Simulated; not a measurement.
All numbers below come from DFT PBE, scalar-relativistic, plane waves, PAW. Settings: cutoff 420 eV, Γ-centred meshes spaced at most about 0.3 Å⁻¹, and about 0.25 Å⁻¹ or finer for metals (2π included), Gaussian smearing. Spin is collinear.

Each guess is relaxed in cell and atoms at zero pressure, on a coarse mesh first where it starts far from rest and then on a converged one. The steps can't lower the symmetry of the start, but it can rise. Energies are static (0 K, no zero-point motion).

Two unrelaxed guesses for Eu2Ru:

A. (collinear spin from parallel moments)

```
Eu Ru
1.0
     0.00000    3.25342    3.25342
     3.25342    0.00000    3.25342
     3.25342    3.25342    0.00000
Eu Ru
2 1
Cartesian
  4.8801 4.8801 4.8801
  3.2534 3.2534 3.2534
  0.0000 0.0000 0.0000
```

B. (collinear spin from parallel moments)

```
Eu Ru
1.0
     0.00000    3.48803    3.48803
     3.48803    0.00000    3.48803
     3.48803    3.48803    0.00000
Eu Ru
2 1
Direct
  0.25000 0.25000 0.25000
  0.75000 0.75000 0.75000
  0.00000 0.00000 0.00000
```

Question: Which guess leads to the lower structure, and by how much?

Answer: B ends lower, by 0.57 eV/atom. A: F-43m at 23.0 Å³/atom → F-43m at 26.5 Å³/atom; B: Fm-3m at 28.3 Å³/atom → Fm-3m (fluorite type) at 27.9 Å³/atom. Counting all near atoms (those within 1.25 times the shortest distance at each site; a plus sign parts nearer from farther groups; a slash parts the counts of unlike sites), the end of A has Eu 8/4+6, Ru 4+6 and the end of B has Eu 4+6, Ru 8. End of A. Conventional cell: a = 6.824 Å. Eu on its first site is surrounded by 4 Eu at 2.95 Å and 4 Ru at 2.95 Å; Eu on its second site has 4 Eu at 2.95 Å and 6 Ru at 3.41 Å; Ru is surrounded by 4 Eu at 2.95 Å and 6 Eu at 3.41 Å. End of B. Conventional cell: a = 6.945 Å. Eu has 4 Ru at 3.01 Å and 6 Eu at 3.47 Å; around Ru lie 8 Eu at 3.01 Å.

Ends held by symmetry can be saddle points. Even the lowest of the cells shown lies +0.14 eV/atom against the elements. The 4f shell of Eu is treated without a Hubbard U, which places its levels poorly. Another magnetic order may lie lower. Some types were kept out of the candidates beforehand, so the set may lack a known form.
